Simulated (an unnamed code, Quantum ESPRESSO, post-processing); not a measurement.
# Cl-SiC-Cl chair, 1 layer in a field-effect set-up, part 4 of 7

How rigid are the bands of Cl-SiC-Cl chair, 1 layer under field-effect doping?

Quantum ESPRESSO 7.5; plane-wave DFT, PBE, GBRV ultrasoft pseudopotentials; geometry by the unnamed code with PAW datasets.

So far. Step 3 (Self-consistent run: neutral sheet, no gate): The run needed 19 iterations to bring the estimated error under 1e-07 Ry. Step 6 (Band structure: neutral sheet, no gate): Along this path the valence top lies at Γ and the conduction bottom at Γ.

## 7. Ground state: charge 0.0165 e against a gate

gate = .true. adds a charged plate at zgate that balances tot_charge; a barrier (block_1 to block_2, block_height) keeps the electrons off it, and dipfield leaves the far side free of field. Negative tot_charge adds electrons. The total energies that the log prints beside a gate are not used here.

File g1.in:

```
&control
  prefix = 'g1'
  outdir = './out'
  pseudo_dir = './pseudo'
  calculation = 'scf'
  tprnfor = .true.
  tefield = .true.
  dipfield = .true.
  gate = .true.
/
&system
  ibrav = 0
  nat = 4
  ntyp = 3
  ecutwfc = 40
  ecutrho = 200
  occupations = 'smearing'
  smearing = 'fd'
  degauss = 0.004
  edir = 3
  emaxpos = 0.206593
  eopreg = 0.01
  eamp = 0.0
  zgate = 0.218593
  block = .true.
  block_1 = 0.143216
  block_2 = 0.29397
  block_height = 2.0
  tot_charge = 0.0165
  nbnd = 17
/
&electrons
  conv_thr = 1e-07
  mixing_beta = 0.4
  electron_maxstep = 120
  mixing_mode = 'local-TF'
  startingpot = 'file'
/
ATOMIC_SPECIES
  Cl  35.4500  cl_pbe_v1.4.uspp.F.UPF
  C   12.0110  c_pbe_v1.2.uspp.F.UPF
  Si  28.0850  si_pbe_v1.uspp.F.UPF
CELL_PARAMETERS angstrom
  3.27585112928460 -0.00000000000000 -0.00000000000000
  -1.63792556464230 2.83697029697641 0.00000000000000
  -0.00000000000000 0.00000000000000 26.53333333330000
ATOMIC_POSITIONS crystal
  Cl  0.666666666667 0.333333333333 0.415211148167
  C   0.666666666667 0.333333333333 0.484395111038
  Si  0.333333333333 0.666666666667 0.505040320801
  Cl  0.333333333333 0.666666666667 0.582162465293
K_POINTS automatic
  12 12 1 0 0 0
```

On the command line:

```console
$ cp -r out/g0.save out/g1.save
$ OMP_NUM_THREADS=1 mpirun -n 4 pw.x -nk 4 -in g1.in > g1.out
```

What it wrote:

```text
[banner, memory and clock lines left out]
Program PWSCF v.7.5 starts
[citation notice left out]

[...]
Message from routine setup:
[...]
bravais-lattice index     =            0
     lattice parameter (alat)  =       6.1905  a.u.
     unit-cell volume          =    1664.0538 (a.u.)^3
     number of atoms/cell      =            4
     number of atomic types    =            3
     number of electrons       =        21.98
     number of Kohn-Sham states=           17
     kinetic-energy cutoff     =      40.0000  Ry
     charge density cutoff     =     200.0000  Ry
     scf convergence threshold =      1.0E-07
     mixing beta               =       0.4000
     number of iterations used =            8  local-TF  mixing
     Exchange-correlation= SLA  PW   PBE  PBE
                           (   1   4   3   4   0   0   0)

[...]
PseudoPot. # 1 for Cl read from file:
     ./pseudo/cl_pbe_v1.4.uspp.F.UPF
     Pseudo is Ultrasoft + core correction, Zval =  7.0
     Generated by new atomic code, or converted to UPF format
     Using radial grid of  909 points,  6 beta functions with:
                l(1) =   0
                l(2) =   0
                l(3) =   1
                l(4) =   1
                l(5) =   2
                l(6) =   2
     Q(r) pseudized with  8 coefficients,  rinner =    1.300   1.300   1.300
                                                       1.300   1.300

     PseudoPot. # 2 for C  read from file:
     ./pseudo/c_pbe_v1.2.uspp.F.UPF
     Pseudo is Ultrasoft + core correction, Zval =  4.0
     Generated by new atomic code, or converted to UPF format
     Using radial grid of  721 points,  4 beta functions with:
                l(1) =   0
                l(2) =   0
                l(3) =   1
                l(4) =   1
     Q(r) pseudized with  8 coefficients,  rinner =    1.100   1.100   1.100

     PseudoPot. # 3 for Si read from file:
     ./pseudo/si_pbe_v1.uspp.F.UPF
     Pseudo is Ultrasoft + core correction, Zval =  4.0
     Generated by new atomic code, or converted to UPF format
     Using radial grid of  899 points,  6 beta functions with:
                l(1) =   0
                l(2) =   0
                l(3) =   1
                l(4) =   1
                l(5) =   2
                l(6) =   2
     Q(r) pseudized with  8 coefficients,  rinner =    0.900   0.900   0.900
                                                       0.900   0.900

     atomic species   valence    mass     pseudopotential
     Cl                7.00    35.45000     Cl( 1.00)
     C                 4.00    12.01100     C ( 1.00)
     Si                4.00    28.08500     Si( 1.00)

      6 Sym. Ops. (no inversion) found

                                    s                        frac. trans.

      isym =  1     identity

 cryst.   s( 1) = (     1          0          0      )
                  (     0          1          0      )
                  (     0          0          1      )

 cart.    s( 1) = (  1.0000000  0.0000000  0.0000000 )
                  (  0.0000000  1.0000000  0.0000000 )
                  (  0.0000000  0.0000000  1.0000000 )

      isym =  2     120 deg rotation - cryst. axis [0,0,1]

 cryst.   s( 2) = (     0          1          0      )
                  (    -1         -1          0      )
                  (     0          0          1      )

 cart.    s( 2) = ( -0.5000000 -0.8660254  0.0000000 )
                  (  0.8660254 -0.5000000  0.0000000 )
                  (  0.0000000  0.0000000  1.0000000 )

      isym =  3     120 deg rotation - cryst. axis [0,0,-1]

 cryst.   s( 3) = (    -1         -1          0      )
                  (     1          0          0      )
                  (     0          0          1      )

 cart.    s( 3) = ( -0.5000000  0.8660254  0.0000000 )
                  ( -0.8660254 -0.5000000  0.0000000 )
                  (  0.0000000  0.0000000  1.0000000 )

      isym =  4     inv. 180 deg rotation - cart. axis [1,0,0]

 cryst.   s( 4) = (    -1          0          0      )
                  (     1          1          0      )
                  (     0          0          1      )

 cart.    s( 4) = ( -1.0000000  0.0000000  0.0000000 )
                  (  0.0000000  1.0000000  0.0000000 )
                  (  0.0000000  0.0000000  1.0000000 )

      isym =  5     inv. 180 deg rotation - cryst. axis [0,1,0]

 cryst.   s( 5) = (     1          1          0      )
                  (     0         -1          0      )
                  (     0          0          1      )

 cart.    s( 5) = (  0.5000000  0.8660254  0.0000000 )
                  (  0.8660254 -0.5000000  0.0000000 )
                  (  0.0000000  0.0000000  1.0000000 )

      isym =  6     inv. 180 deg rotation - cryst. axis [1,1,0]

 cryst.   s( 6) = (     0         -1          0      )
                  (    -1          0          0      )
                  (     0          0          1      )

 cart.    s( 6) = (  0.5000000 -0.8660254  0.0000000 )
                  ( -0.8660254 -0.5000000  0.0000000 )
                  (  0.0000000  0.0000000  1.0000000 )

[...]
number of k points=    19  Fermi-Dirac smearing, width (Ry)=  0.0040
[...]
Dense  grid:    79365 G-vectors     FFT dimensions: (  27,  27, 225)

     Smooth grid:    56961 G-vectors     FFT dimensions: (  25,  25, 216)

[...]
------------------
[...]
negative rho (up, down):  3.024E-02 0.000E+00

[...]
Dipole                0.0980 Ry au,          0.2492 Debye
[...]
total energy              =     -86.59126244 Ry
     estimated scf accuracy    <       0.00002246 Ry

[...]
iteration #  9     ecut=    40.00 Ry     beta= 0.40
[...]
[...]
------------------
[...]
negative rho (up, down):  3.026E-02 0.000E+00

[...]
Dipole                0.1182 Ry au,          0.3005 Debye
[...]
total energy              =     -86.59127510 Ry
     estimated scf accuracy    <       0.00000657 Ry

     iteration # 10     ecut=    40.00 Ry     beta= 0.40
[...]
[...]
------------------
[...]
negative rho (up, down):  3.031E-02 0.000E+00

[...]
Dipole                0.1196 Ry au,          0.3039 Debye
[...]
total energy              =     -86.59127554 Ry
     estimated scf accuracy    <       0.00000076 Ry

     iteration # 11     ecut=    40.00 Ry     beta= 0.40
[...]
[...]
------------------
[...]
negative rho (up, down):  3.030E-02 0.000E+00

[...]
Dipole                0.1205 Ry au,          0.3064 Debye
[...]
total energy              =     -86.59127580 Ry
     estimated scf accuracy    <       0.00000030 Ry

     iteration # 12     ecut=    40.00 Ry     beta= 0.40
[...]
[...]
------------------
[...]
negative rho (up, down):  3.034E-02 0.000E+00

[...]
Dipole                0.1217 Ry au,          0.3094 Debye
[...]
End of self-consistent calculation

          k = 0.0000 0.0000 0.0000 (  7085 PWs)   bands (ev):

   -19.6716 -18.7533 -15.1941  -9.6462  -6.9744  -5.5543  -5.5543  -3.9706
    -3.9706  -2.6867  -2.6867  -0.4185   0.4790   2.4005   2.8772   2.9205
     2.9205

     occupation numbers
     1.0000   1.0000   1.0000   1.0000   1.0000   1.0000   1.0000   1.0000
     1.0000   0.7459   0.7459   0.0000   0.0000   0.0000   0.0000   0.0000
     0.0000

          k = 0.0000 0.0962 0.0000 (  7125 PWs)   bands (ev):

   -19.6123 -18.7076 -15.1212  -9.6069  -6.9792  -6.0079  -5.6644  -4.2345
    -4.0216  -2.9963  -2.7484  -0.1705   0.7250   2.4433   2.7761   3.0053
     3.1858

     occupation numbers
     1.0000   1.0000   1.0000   1.0000   1.0000   1.0000   1.0000   1.0000
     1.0000   0.9988   0.9012   0.0000   0.0000   0.0000   0.0000   0.0000
     0.0000

[...]
the Fermi energy is    -2.6281 ev

!    total energy              =     -86.59127574 Ry
     estimated scf accuracy    <       0.00000009 Ry
     smearing contrib. (-TS)   =      -0.00020066 Ry
     internal energy E=F+TS    =     -86.59107508 Ry

     The total energy is F=E-TS. E is the sum of the following terms:
     one-electron contribution =    -885.03633458 Ry
     hartree contribution      =     446.52568269 Ry
     xc contribution           =     -26.79518120 Ry
     ewald contribution        =     377.35936178 Ry
     electric field correction =       0.00011189 Ry
     gate field correction     =       1.35528433 Ry

     convergence has been achieved in  12 iterations

     negative rho (up, down):  3.034E-02 0.000E+00

     Forces acting on atoms (cartesian axes, Ry/au):

     atom    1 type  1   force =     0.00000000    0.00000000    0.00162831
     atom    2 type  2   force =     0.00000000    0.00000000   -0.00231357
     atom    3 type  3   force =     0.00000000   -0.00000000    0.00048923
     atom    4 type  1   force =     0.00000000    0.00000000    0.00019603
     The non-local contrib.  to forces
     atom    1 type  1   force =     0.00000000    0.00000000    0.49144279
     atom    2 type  2   force =     0.00000000    0.00000000   -0.38360372
     atom    3 type  3   force =     0.00000000    0.00000000    0.00740405
     atom    4 type  1   force =     0.00000000    0.00000000   -0.24776515
     The ionic contribution  to forces
     atom    1 type  1   force =    -0.00000000    0.00000000  -31.20031856
     atom    2 type  2   force =    -0.00000000    0.00000000   -0.84627587
     atom    3 type  3   force =     0.00000000   -0.00000000    1.57692278
     atom    4 type  1   force =     0.00000000   -0.00000000   30.46967164
     The local contribution  to forces
     atom    1 type  1   force =    -0.00000000    0.00000000   30.76305100
     atom    2 type  2   force =    -0.00000000    0.00000000    1.24296814
     atom    3 type  3   force =    -0.00000000    0.00000000   -1.56678067
     atom    4 type  1   force =     0.00000000   -0.00000000  -30.20067957
     The core correction contribution to forces
     atom    1 type  1   force =     0.00000000   -0.00000000   -0.01324039
     atom    2 type  2   force =     0.00000000   -0.00000000    0.00362124
     atom    3 type  3   force =    -0.00000000    0.00000000    0.00102678
     atom    4 type  1   force =    -0.00000000    0.00000000    0.00303621
     The Hubbard contrib.    to forces
     atom    1 type  1   force =     0.00000000    0.00000000    0.00000000
     atom    2 type  2   force =     0.00000000    0.00000000    0.00000000
     atom    3 type  3   force =     0.00000000    0.00000000    0.00000000
     atom    4 type  1   force =     0.00000000    0.00000000    0.00000000
     The SCF correction term to forces
     atom    1 type  1   force =     0.00000000   -0.00000000    0.00011336
     atom    2 type  2   force =     0.00000000   -0.00000000    0.00005077
     atom    3 type  3   force =     0.00000001   -0.00000001   -0.00004146
     atom    4 type  1   force =     0.00000000    0.00000000    0.00075003

     Gate contribution to forces:
     atom    1 type  1   force =    -0.00000000   -0.00000000   -0.02653596
     atom    2 type  2   force =    -0.00000000   -0.00000000   -0.01170550
     atom    3 type  3   force =    -0.00000000   -0.00000000   -0.01067363
     atom    4 type  1   force =    -0.00000000   -0.00000000   -0.01193320

     Total force =     0.002878     Total SCF correction =     0.000761
     SCF correction compared to forces is large: reduce conv_thr to get better values

[...]
```

Read from the output:

* Fermi energy: -2.628 eV

The run needed 12 iterations to bring the estimated error under 1e-07 Ry.

## 8. Density by pp.x

File g1.rho.in:

```
&inputpp
  prefix = 'g1'
  outdir = './out'
  filplot = 'g1.rho.dat'
  plot_num = 0
/
```

On the command line:

```console
$ OMP_NUM_THREADS=1 mpirun -n 4 pp.x -in g1.rho.in > g1.rho.out
```

This step gave:

- electrons by integration: 21.98 e

The density integrates to 21.983 electrons, as the 21.98 of the input ask.

## 9. Potential by pp.x

The potential should show the barrier, the kink at the plate, the step of the dipole correction and a flat far side.

File g1.pot.in:

```
&inputpp
  prefix = 'g1'
  outdir = './out'
  filplot = 'g1.pot.dat'
  plot_num = 11
/
```

On the command line:

```console
$ OMP_NUM_THREADS=1 mpirun -n 4 pp.x -in g1.pot.in > g1.pot.out
```

What it wrote:

```text
[banner, memory and clock lines left out]
Program POST-PROC v.7.5 starts
[citation notice left out]

[...]
./out/g1.save/

[...]
negative rho (up, down):  3.034E-02 0.000E+00

     Adding external electric field

     Computed dipole along edir(3) :
        Dipole                0.1217 Ry au,          0.3094 Debye
        Dipole field          0.0009 Ry au,

        Potential amp.       -0.0913 Ry
        Total length         49.6393 bohr

     Calling punch_plot, plot_num =  11

     Adding external electric field

     Computed dipole along edir(3) :
        Dipole                0.1217 Ry au,          0.3094 Debye
        Dipole field          0.0009 Ry au,

        Potential amp.       -0.0913 Ry
        Total length         49.6393 bohr

     Writing data to file  g1.pot.dat
     Message from routine chdens:
     namelist plot not found or invalid, exiting
```

Electrostatic potential energy of an electron, with the sawtooth; zero at the Fermi level. The potential energy, planar mean by z:

```tsv
z (Å)	potential energy, planar mean (eV)
0	5.61
1	5.61
2	5.61
3	5.61
4	26.1
5	32.8
6	34.0
7	33.7
8	6.16
9	5.81
10	4.37
11	-12.7
12	0.966
13	-14.9
14	-4.23
15	-4.48
16	-1.09
17	5.43
18	5.60
19	5.61
20	5.61
21	5.61
22	5.61
23	5.61
24	5.61
25	5.61
26	5.61
```

## 10. Induced charge

Planar mean against z:

```tsv
z (Å)	planar mean (e/Å³)
6.0	-6.7e-8
6.5	-3.4e-7
7.0	-1.8e-6
7.5	-7.7e-6
8.0	-1.8e-5
8.5	-4.7e-5
9.0	-1.5e-4
9.5	-4.6e-4
10.0	-0.00111
10.5	-0.00125
11.0	-4.6e-4
11.5	-3.9e-5
12.0	2.2e-4
12.5	5.4e-5
13.0	-4.5e-4
13.5	1.1e-4
14.0	9.1e-5
14.5	1.4e-5
15.0	1.3e-5
15.5	-3.8e-5
16.0	-1.1e-5
16.5	-4.7e-6
17.0	-1.7e-6
17.5	-4.0e-7
18.0	2.1e-9
```

Running integral, electrons below z against z:

```tsv
z (Å)	running integral, electrons below z (e/Å²)
6	-2.6e-8
7	-6.6e-7
8	-1.0e-5
9	-7.7e-5
10	-6.5e-4
11	-0.00169
12	-0.00170
13	-0.00181
14	-0.00177
15	-0.00175
16	-0.00177
17	-0.00178
18	-0.00178
19	-0.00178
20	-0.00178
21	-0.00178
22	-0.00178
23	-0.00178
24	-0.00178
25	-0.00178
26	-0.00178
```

## 11. SCF with pw.x: charge 0.0495 e against a gate

g2.in is the input of step 7 with these lines changed:

```diff
@@ -1,3 +1,3 @@
 &control
-  prefix = 'g1'
+  prefix = 'g2'
   outdir = './out'
@@ -28,3 +28,3 @@
   block_height = 2.0
-  tot_charge = 0.0165
+  tot_charge = 0.0495
   nbnd = 17
```

On the command line:

```console
$ cp -r out/g1.save out/g2.save
$ OMP_NUM_THREADS=1 mpirun -n 4 pw.x -nk 4 -in g2.in > g2.out
```

What it wrote:

```text
[banner, memory and clock lines left out]
Program PWSCF v.7.5 starts
[...]
Message from routine setup:
[...]
number of electrons       =        21.95
     number of Kohn-Sham states=           17
     kinetic-energy cutoff     =      40.0000  Ry
     charge density cutoff     =     200.0000  Ry
[...]
number of k points=    19  Fermi-Dirac smearing, width (Ry)=  0.0040
[...]
Dense  grid:    79365 G-vectors     FFT dimensions: (  27,  27, 225)
[...]
The initial density is read from file :
[...]
negative rho (up, down):  3.029E-02 0.000E+00
[...]
Starting wfcs are   16 randomized atomic wfcs +    1 random wfcs
[...]
negative rho (up, down):  3.026E-02 0.000E+00
[...]
estimated scf accuracy    <       0.04839808 Ry
[...]
negative rho (up, down):  3.139E-02 0.000E+00
[...]
estimated scf accuracy    <       0.03226312 Ry
[...]
negative rho (up, down):  3.210E-02 0.000E+00
[...]
estimated scf accuracy    <       0.00452212 Ry
[...]
negative rho (up, down):  3.207E-02 0.000E+00
[...]
estimated scf accuracy    <       0.00076466 Ry
[...]
negative rho (up, down):  3.129E-02 0.000E+00
[...]
estimated scf accuracy    <       0.00022075 Ry
[...]
negative rho (up, down):  3.081E-02 0.000E+00
[...]
estimated scf accuracy    <       0.00008525 Ry
[...]
negative rho (up, down):  3.023E-02 0.000E+00
[...]
estimated scf accuracy    <       0.00006452 Ry
[...]
negative rho (up, down):  3.008E-02 0.000E+00
[...]
estimated scf accuracy    <       0.00003834 Ry
[...]
negative rho (up, down):  3.038E-02 0.000E+00
[...]
estimated scf accuracy    <       0.00001928 Ry
[...]
negative rho (up, down):  3.026E-02 0.000E+00
[...]
estimated scf accuracy    <       0.00000590 Ry
[...]
negative rho (up, down):  3.027E-02 0.000E+00
[...]
estimated scf accuracy    <       0.00000187 Ry
[...]
negative rho (up, down):  3.040E-02 0.000E+00
[...]
estimated scf accuracy    <       0.00000124 Ry
[...]
negative rho (up, down):  3.040E-02 0.000E+00
[...]
Total length         49.6393 bohr
[...]
estimated scf accuracy    <       0.00000012 Ry
[...]
negative rho (up, down):  3.037E-02 0.000E+00
[...]
Computed dipole along edir(3) :
[...]
Dipole                0.4007 Ry au,          1.0184 Debye
        Dipole field          0.0030 Ry au,
        Potential amp.       -0.3004 Ry
        Total length         49.6393 bohr
[...]
the Fermi energy is    -2.9484 ev
!    total energy              =     -84.27037336 Ry
     estimated scf accuracy    <       0.00000006 Ry
     smearing contrib. (-TS)   =      -0.00038787 Ry
     internal energy E=F+TS    =     -84.26998549 Ry
[...]
one-electron contribution =    -884.45127955 Ry
     hartree contribution      =     445.51967864 Ry
     xc contribution           =     -26.76998042 Ry
     ewald contribution        =     377.35936178 Ry
     electric field correction =       0.00121224 Ry
     gate field correction     =       4.07102181 Ry
     convergence has been achieved in  14 iterations
     negative rho (up, down):  3.037E-02 0.000E+00
[...]
Total force =     0.007184     Total SCF correction =     0.000464
[...]
```

Numbers from this step:

* Fermi energy: -2.948 eV

## 12. Valence density

File g2.rho.in:

```
&inputpp
  prefix = 'g2'
  outdir = './out'
  filplot = 'g2.rho.dat'
  plot_num = 0
/
```

On the command line:

```console
$ OMP_NUM_THREADS=1 mpirun -n 4 pp.x -in g2.rho.in > g2.rho.out
```

Numbers from this step:

```
electrons by integration : 21.95 e
```

(Part 4 of 7 ends here.)

[Logs are printed without paths, hosts, clocks, repeated set-up lines and the standing remarks that a program may print on its own settings, such as how far it seeks lower states.]

[Hosts, paths, dates, database ids (printed as entryN), source tags and the programs' standing remarks are cut or masked in the printed files.]

[Maps of the electrostatic potential energy from the unnamed code leave out the sawtooth potential of an applied field or a dipole correction, so their vacuum need not be flat; planar profiles and work functions include it.]
